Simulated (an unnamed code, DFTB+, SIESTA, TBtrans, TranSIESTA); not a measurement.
# Green-function transport: N2 in line between two C chains (relaxed at zero bias, lead layers held), part 2 of 6

Aim: how much does the transmission of N2 in line between two C chains (relaxed at zero bias, lead layers held) hang on the level of theory? The current runs along the third cell vector; the first and last atoms are layers of the leads.

SIESTA 5.4.2, the unnamed code, TranSIESTA 5.4.2, TBtrans 5.4.2 and DFTB+ 25.1 with libNEGF; PBE, numerical atomic orbitals (DZP), PseudoDojo norm-conserving files converted to PSML; other levels are named step by step (the session's first sound run).

So far. Step 2 (Relaxing the channel): The path lists 8 of the run's 9 geometries; the energy of the last one is missing from the table. From the first geometry to the last the energy changes by -0.369 eV.

## Step 3: The same cell by plane waves

This step: PBE, plane waves with PAW; transmission by layers (unnamed code).

Plane waves have no basis tied to the atoms, so this run checks the orbital bases from outside. It uses PAW potentials and a periodic cell whose end atoms stand for the leads. Level: PBE, plane waves with PAW; transmission by layers.

File input.yaml:

```yaml
crystal:
  lattice:
    - [9.0, 0.0, 0.0]
    - [0.0, 9.0, 0.0]
    - [0.0, 0.0, 22.8518]
  atoms:
    - { symbol: C, position: [0.5000000001, 0.5000000001, 0.0280065465] }
    - { symbol: C, position: [0.5000000001, 0.5000000001, 0.0840196396] }
    - { symbol: C, position: [0.5000000001, 0.5000000001, 0.1400327327] }
    - { symbol: C, position: [0.5000000001, 0.5000000001, 0.1960458257] }
    - { symbol: C, position: [0.5000000001, 0.5000000001, 0.2520589188] }
    - { symbol: C, position: [0.5000000001, 0.5000000001, 0.3080720119] }
    - { symbol: C, position: [0.5000000001, 0.5000000001, 0.3642262936] }
    - { symbol: C, position: [0.5000000001, 0.5000000001, 0.420267849] }
    - { symbol: "N", position: [0.5000000001, 0.5000000001, 0.4735408647] }
    - { symbol: "N", position: [0.5000000001, 0.5000000001, 0.526459058] }
    - { symbol: C, position: [0.5000000001, 0.5000000001, 0.5797323082] }
    - { symbol: C, position: [0.5000000001, 0.5000000001, 0.6357736057] }
    - { symbol: C, position: [0.5000000001, 0.5000000001, 0.6919279883] }
    - { symbol: C, position: [0.5000000001, 0.5000000001, 0.7479410814] }
    - { symbol: C, position: [0.5000000001, 0.5000000001, 0.8039541744] }
    - { symbol: C, position: [0.5000000001, 0.5000000001, 0.8599672675] }
    - { symbol: C, position: [0.5000000001, 0.5000000001, 0.9159803606] }
    - { symbol: C, position: [0.5000000001, 0.5000000001, 0.9719934536] }
kpoints:
  mp_grid: { grid: [1, 1, 3] }
hamiltonian:
  xc: pbe
scf:
  occupations: { method: fermi_dirac, width: 0.05 }
output:
  transmission:
    leads: [[0, 1]]
    e_range: [-2.0, 2.0]
    de: 0.05
    kmesh: [1, 1]
    reduced_basis: true
  write_potential: true
  write_density: true
  volumetric_format: npy
```

Run with:

```console
$ dft run input.yaml --threads 1 --pin off --max-ram 4096MiB --backend cpu --events-out ev --progress --plain --runs-dir out
```

Numbers of over 12 decimals in the logs are rounded to 6 here.

What it wrote:

```text
Warning: the atoms were moved onto the symmetric positions of the space group found under crystal.symmetry.tolerance 1.0e-5 (fractional; no operation is sought that the atoms, as they stand in a round, miss by more than twice it, and no atom is moved by as much as it), and the run uses the moved positions. Before a round's move an operation carried an atom to 3.64e-6 Å from where it should land, the largest such dist [...]
Engine: dft, x86_64-unknown-linux-gnu
Pseudopotentials: kind: paw
Pseudopotential: C, paw, valence charge 4, recommended cutoff 420 eV (normal), C.paw
Pseudopotential: N, paw, valence charge 5, recommended cutoff 420 eV (normal), N.paw
Functional definition: PBE
  parameter kappa = 0.804
  parameter beta = 0.066725
  exchange = pbe_x(kappa = kappa, mu = beta*pi^2/3)
  correlation = pbe_c(beta = beta)
Crystal: 18 atoms, lattice volume = 1850.996 Å³
Basis set: ecut = 420 eV, 36137 PW (Γ)
Bands: 55, of which v1, the nominal top of the filled ones, is band 37 counted from 1 (36 counted from 0)
Symmetry: 16 space group operations
Space group: P4/mmm (ITA 123), of the structure as read, at distance tolerance 1.2e-4 Å
k-points: 2 of 3
Non-local potential: C, projectors of the file, l = 0: 2, l = 1: 2, l = 2: 1
Non-local potential: N, projectors of the file, l = 0: 2, l = 1: 2, l = 2: 1
PAW form: soft (Blöchl's): semilocal exchange-correlation on the pseudo side does not see the compensation charge
PAW one-centre angular grid: C, 110 points (default); XC on 64 Gauss nodes
PAW one-centre angular grid: N, 110 points (default); XC on 64 Gauss nodes
Initial density: superposition of atomic densities (neutral atoms: chi_scale 0, normalization atom), corrected by the library's trained network
Initial wavefunctions: pseudopotential atomic-orbital guess
Functional: x = pbe(κ = 0.804, μ = 0.219515), c = pbe(β = 0.066725)
SCF iter   1: F=—  HF=-4764.897003 eV  |F-HF|=—  |Δ(HF+E_count)|=         —  Δρ=4.69e-3  dr2=1.22e0  ethr=1.77e-3  ⟨swp⟩=15.5  Hψ=801  notcnv=0  defer=12
preconditioner: auto → LDOS  [insulator: Δε(μ)=0.685 eV  Ē_g=10.484 eV  σ=0.050 eV  W_gap=0.75  n_scr=134 (ndim 8)  ℏωp=6.5 eV  f_vac=0.789  D(μ)=10.00/eV (n_scr^D=30)  ε∞_Penn≈1.4  β→1.0]
SCF iter   2: F=—  HF=-4764.791506 eV  |F-HF|=—  |Δ(HF+E_count)|=   1.05e-1  Δρ=2.09e-3  dr2=3.68e-1  ethr=1.65e-3  ⟨swp⟩=2.0  Hψ=143  notcnv=0  defer=21
SCF iter   3: F=—  HF=-4764.774540 eV  |F-HF|=—  |Δ(HF+E_count)|=   1.70e-2  Δρ=1.23e-3  dr2=8.83e-2  ethr=4.98e-4  ⟨swp⟩=2.5  Hψ=105  notcnv=0  defer=21
SCF iter   4: F=—  HF=-4764.769243 eV  |F-HF|=—  |Δ(HF+E_count)|=   5.30e-3  Δρ=4.15e-4  dr2=5.66e-3  ethr=1.19e-4  ⟨swp⟩=2.5  Hψ=188  notcnv=0  defer=21
SCF iter   5: F=—  HF=-4764.769362 eV  |F-HF|=—  |Δ(HF+E_count)|=   1.19e-4  Δρ=1.29e-4  dr2=9.87e-4  ethr=7.65e-6  ⟨swp⟩=2.5  Hψ=156  notcnv=0  defer=21
SCF iter   6: F=—  HF=-4764.769296 eV  |F-HF|=—  |Δ(HF+E_count)|=   6.57e-5  Δρ=5.41e-5  dr2=1.72e-4  ethr=1.33e-6  ⟨swp⟩=2.5  Hψ=141  notcnv=0  defer=21
SCF iter   7: F=—  HF=-4764.769351 eV  |F-HF|=—  |Δ(HF+E_count)|=   5.43e-5  Δρ=2.17e-5  dr2=2.88e-5  ethr=2.33e-7  ⟨swp⟩=2.5  Hψ=163  notcnv=0  defer=21
SCF iter   8: F=—  HF=-4764.769545 eV  |F-HF|=—  |Δ(HF+E_count)|=   1.94e-4  Δρ=6.35e-6  dr2=1.87e-6  ethr=3.89e-8  ⟨swp⟩=2.5  Hψ=166  notcnv=0  defer=21
SCF iter   9: F=—  HF=-4764.769547 eV  |F-HF|=—  |Δ(HF+E_count)|=   2.85e-6  Δρ=2.70e-6  dr2=3.55e-7  ethr=2.53e-9  ⟨swp⟩=2.5  Hψ=154  notcnv=0  defer=21
SCF iter  10: F=-4764.769548 eV  HF=-4764.769548 eV  |F-HF|=7.34e-8  |Δ(HF+E_count)|=   2.33e-7  Δρ=9.41e-7  dr2=5.11e-8  ethr=1.35e-10  ⟨swp⟩=26.0  Hψ=749  notcnv=0
SCF 1 converged in 10 iterations: F = -4764.769548 eV  dr2 = 5.11e-8
  greatest PAW one-centre occupation: 0.787 electrons in one spin orbital (limit 2), on the N atom at site 9 (counted from 0), in its partial waves of l = 0
transmission: 29 of 174 steps passed
transmission: 58 of 174 steps passed
[...]
transmission: 174 of 174 steps passed
WARN: The output density's exchange-correlation potential varies sharply where the density is thin. Do not read a vacuum level from v_tot or v_xc, or from such a field of the output density. On a cell that repeats whose density bears no net charge and no dipole along the vacuum's axis use v_es (v_loc + v_h of the components); under efield.dipole_correction with no amplitude use v_es + v_field, which holds any externa [...]
SCF converged after 10 iterations
Free energy (F): -4764.769548 eV
Harris-Foulkes:  -4764.769548 eV  (|F-HF|=7.34e-8)
Internal energy: -4764.694566 eV  (E = F + TS)
E sigma→0 (E₀):  -4764.732057 eV
Entropy (-TS):   -0.074982 eV (-4.166 meV/atom)
Fermi energy:    -4.017721 eV
--- Per-component energies (eV) ---
  E_band       = -953.692595
  E_kinetic    = 1684.529380
  E_local      = -10315.534840  (includes V_loc(G=0)·N_el)
  E_nonlocal   = 538.389439
  E_hartree    = 4179.590878
  E_xc         = -862.971633
  E_vxc        = -1068.580483  (∫ρ·V_xc dr)
  E_paw        = -1848.170628  (= ΣΔE_a)
  E_vpaw       = -151.678344  (= ΣTr[D̂ρ^β])
  E_aug_tail   = 0.000352  (compensation charges beyond the density's cutoff)
  E_ewald      = 1859.472486
  E_smearing   = -0.074982  (= −TS)
  E_closure    = 0.000000  (closes the sum)
  Σ components = -4764.769548   (vs F -4764.769548, Δ=0.00e0)
--- Band table (eV) ---
  k-point 0: bands = [... 33 lower, -5.6590, -5.4663, -5.4663, -3.3894, -3.3894, -3.1317, -3.1317, -0.7375, ... 14 higher]
  k-point 1: bands = [... 33 lower, -6.2163, -4.8547, -4.8547, -4.0727, -4.0727, -2.4145, -2.4145, -1.4588, ... 14 higher]
--- Transmission ---
  basis      : 717 plane waves across, 29 finite elements along
  points     : 1, standing for a mesh of 1 x 1
  energies   : 81 from -2.000000 to 2.000000 eV about the Fermi level, 0.050000 eV apart; the leads are filled to 0.000000 eV, and channels, transmission and decay are at 0.000000 eV
  crystal 0  : C1, at the sites [0, 1], period 1.2800 Å, over 20.48 Å; its Hamiltonian steps by up to 7.7 meV
    offset         : up to 0.0000 Å between an atom of the period and one for which it stands
    channels       : 2.000000e0 a spin
    conductance    : none, the energies end too early or step too widely for 300 K: set another output.transmission.e_range or a lower de, or, where they end at an eighth of basis.ecutwfc, a higher one
  junction   : crystal 0 to crystal 0, 0.53 to 22.10 Å
    transmission   : 1.847183e0 a spin
    error estimate : 9.502474e-5 a spin from the reduction of the transverse basis, at the most 1.050965e-4 at -2.000000 eV
    conductance    : none, the energies end too early or step too widely for 300 K: set another output.transmission.e_range or a lower de, or, where they end at an eighth of basis.ecutwfc, a higher one
```

Wall time 60 s (1 thread of Intel Xeon Platinum 8559C (Emerald Rapids), shared host); peak memory 1.4 GiB.

In the SCF lines HF is the Harris–Foulkes energy and dr2 the Hartree energy of the density residual, in eV; the loop may stop once dr2 is under the threshold and the program's other checks hold. Hψ counts applications of the Hamiltonian.

Numbers from this step:

```yaml
free_energy: -4764.7695 eV
transmission_at_the_fermi_level: 1.847
```

One spin. The transmission by energy, zero at the Fermi level:

```
energy (eV)  transmission
      -2.00          1.83
      -1.85          1.83
      -1.70          1.83
      -1.60          1.83
      -1.45          1.84
      -1.30          1.84
      -1.15          1.84
      -1.05          1.85
      -0.90          1.85
      -0.75          1.85
      -0.60          1.85
      -0.50          1.85
      -0.45          1.85
      -0.35          1.85
      -0.20          1.85
      -0.05          1.85
       0.00          1.85
       0.05          1.85
       0.20          1.84
       0.35          1.83
       0.50          1.82
       0.60          1.81
       0.75          1.80
       0.90          1.79
       1.05          1.78
       1.15          1.77
       1.30          1.75
       1.45          1.74
       1.60          1.73
       1.70          1.72
       1.85          1.70
       2.00          1.69
```

One spin. The open channels of the lead stays at 2 for energy from -2 to 2 eV.

The transmission at the Fermi level is 1.85.

## Step 4: The electrode

This step: PBE, numerical atomic orbitals (DZP), PseudoDojo norm-conserving files converted to PSML; periodic bulk run (SIESTA 5.4.2).

System of this step: principal layer of the lead. The cell holds 6 atoms: 6 C. Its edges and angles: a = 9.000 Å, b = 9.000 Å, c = 7.680 Å, α = 90.0°, β = 90.0°, γ = 90.0°. Vacuum lies along a and b. The structure's axis is c.

First the electrode alone: a periodic run of one principal layer, saved for the self-energies. Its Fermi level is the reference for all that follows.

File ELEC.fdf:

```
SystemLabel ELEC
NumberOfAtoms 6
NumberOfSpecies 2
%block ChemicalSpeciesLabel
  1 6 C
  2 7 N
%endblock ChemicalSpeciesLabel
LatticeConstant 1.0 Ang
%block LatticeVectors
  9.000000 0.000000 0.000000
  0.000000 9.000000 0.000000
  0.000000 0.000000 7.680000
%endblock LatticeVectors
AtomicCoordinatesFormat Ang
%block AtomicCoordinatesAndAtomicSpecies
  4.500000 4.500000 0.640000 1
  4.500000 4.500000 1.920000 1
  4.500000 4.500000 3.200000 1
  4.500000 4.500000 4.480000 1
  4.500000 4.500000 5.760000 1
  4.500000 4.500000 7.040000 1
%endblock AtomicCoordinatesAndAtomicSpecies
XC.Functional GGA
XC.Authors PBE
PAO.BasisSize DZP
PAO.EnergyShift 0.01 Ry
PAO.SplitNorm 0.15
Mesh.Cutoff 300 Ry
ElectronicTemperature 300 K
Spin non-polarized
MaxSCFIterations 200
SCF.MustConverge true
SCF.DM.Tolerance 0.0001
SCF.H.Tolerance 0.001 eV
SCF.Mixer.Method Pulay
SCF.Mixer.Weight 0.1
SCF.Mixer.History 10
WriteMullikenPop 1
%block kgrid.MonkhorstPack
  1 0 0 0.0
  0 1 0 0.0
  0 0 40 0.0
%endblock kgrid.MonkhorstPack
Diag.ParallelOverK true
TS.HS.Save true
```

Run with:

```console
$ OMP_NUM_THREADS=1 siesta ELEC.fdf > dzp.lead.out
```

What it wrote:

```text
[set-up: chosen lines alone; mixer, timer, moment and ruler lines and repeats of a warning are left out throughout]
                           *  WELCOME TO SIESTA  *
reinit: Reading from file ELEC.fdf
reinit: System Label: ELEC
%block PAO.Basis                 # Define Basis set
# WARNING: This information might be incomplete!
C                     2                    # Species label, number of l-shells
 n=2   0   2                         # n, l, Nzeta
   4.484      3.048
   1.000      1.000
 n=2   1   2 P   1                   # n, l, Nzeta, Polarization, NzetaPol
   5.436      3.692
   1.000      1.000
N                     2                    # Species label, number of l-shells
 n=2   0   2                         # n, l, Nzeta
   3.944      2.617
   1.000      1.000
 n=2   1   2 P   1                   # n, l, Nzeta, Polarization, NzetaPol
   4.781      3.167
   1.000      1.000
%endblock PAO.Basis
siesta: System type = chain
initatomlists: Number of atoms, orbitals, and projectors:      6    78    48
redata: Spin configuration                          = none
redata: Mesh Cutoff                                 =   300.0000 Ry
redata: Max. number of SCF Iter                     =      200
Total number of electrons:    24.000000
siesta: k-grid: Number of k-points = 21
Attempting to read DM from file... Failed...
InitMesh: MESH = 96 x 96 x 90 = 829440
InitMesh: Mesh cutoff (required, used) =   300.000   314.456 Ry
[...]
iscf     Eharris(eV)        E_KS(eV)     FreeEng(eV)     dDmax    Ef(eV) dHmax(eV)
   scf:    1     -981.217902     -973.692899     -973.696584  1.930647 -6.345025  3.798886
   scf:    2     -973.998045     -973.847528     -973.851213  0.010754 -6.104926  3.228844
   scf:    3     -974.535045     -974.262863     -974.266543  0.067568 -4.781431  0.081732
   scf:    4     -974.115722     -974.200453     -974.204136  0.031345 -5.430350  1.277848
   scf:    5     -974.304802     -974.263290     -974.266970  0.028418 -4.857202  0.020161
mix: Pulay -- inversion failed, > SVD [rank/size] 2 / 4
   scf:    6     -974.263311     -974.263303     -974.266984  0.000475 -4.847673  0.000444
   scf:    7     -974.263303     -974.263303     -974.266984  0.000014 -4.847718  0.000460
SCF Convergence by DM+H criterion
max |DM_out - DM_in|         :     0.0000136961
max |H_out - H_in|      (eV) :     0.0004596711
SCF cycle converged after 7 iterations
[...]
siesta: E_KS(eV) =             -974.2633
[...]
Max    0.000000    constrained
[...]
siesta: Final energy (eV):
siesta:  Band Struct. =    -314.904711
siesta:       Kinetic =     656.701155
siesta:       Hartree =    1279.623317
siesta:         Edftu =       0.000000
siesta:       Eso     =       0.000000
siesta:    Ext. field =       0.000000
siesta:         Exch. =    -314.770879
siesta:         Corr. =     -28.551435
siesta:     Bulk bias =       0.000000
siesta:   Exch.-corr. =    -343.322314
siesta:  Ion-electron =   -3157.294461
siesta:       Ion-ion =     590.029000
siesta:       Ekinion =       0.000000
siesta: D3 dispersion =       0.000000
siesta:         Total =    -974.263303
siesta:         Fermi =      -4.847718
[...]
WARNING: BASIS_ENTHALPY and BASIS_HARRIS_ENTHALPY files are deprecated. They will be removed in future releases.
[...]
Mulliken Atomic Populations:
Atom #   charge [q] valence [e]  Species
     1    -0.000000    4.000000  C
     2     0.000000    4.000000  C
     3    -0.000000    4.000000  C
     4     0.000000    4.000000  C
     5    -0.000000    4.000000  C
     6     0.000000    4.000000  C
--------------------
 Total     0.000000
[...]
InitMesh               1       0.025       0.025     0.24
[...]
Job completed
Job completed
```

Numbers from this step:

```yaml
free_energy: -974.2670 eV
fermi_energy: -4.848 eV
orbitals: 78
largest_coupling_past_the_next_principal_layer: 0 eV
```

SIESTA lists orbital radii in bohr. The longest on the lead's atoms, 5.44 bohr, is 2.88 Å, so two such orbitals overlap up to 5.75 Å; the nearest atoms of layers two apart are 8.96 Å apart. The projectors of the pseudopotentials let the Hamiltonian reach a little farther than the overlap.

The open system couples each principal layer to its neighbours alone. The stored Hamiltonian has no element past the next layer.

[end of part 2 of 6]

[Logs are printed without paths, hosts, clocks, repeated set-up lines and the standing remarks that a program may print on its own settings, such as how far it seeks lower states.]

[Hosts, paths, dates, database ids (printed as entryN), source tags and the programs' standing remarks are cut or masked in the printed files.]

[The hand estimate by Mott's formula is printed only where it lies within 25 % of the full integral.]
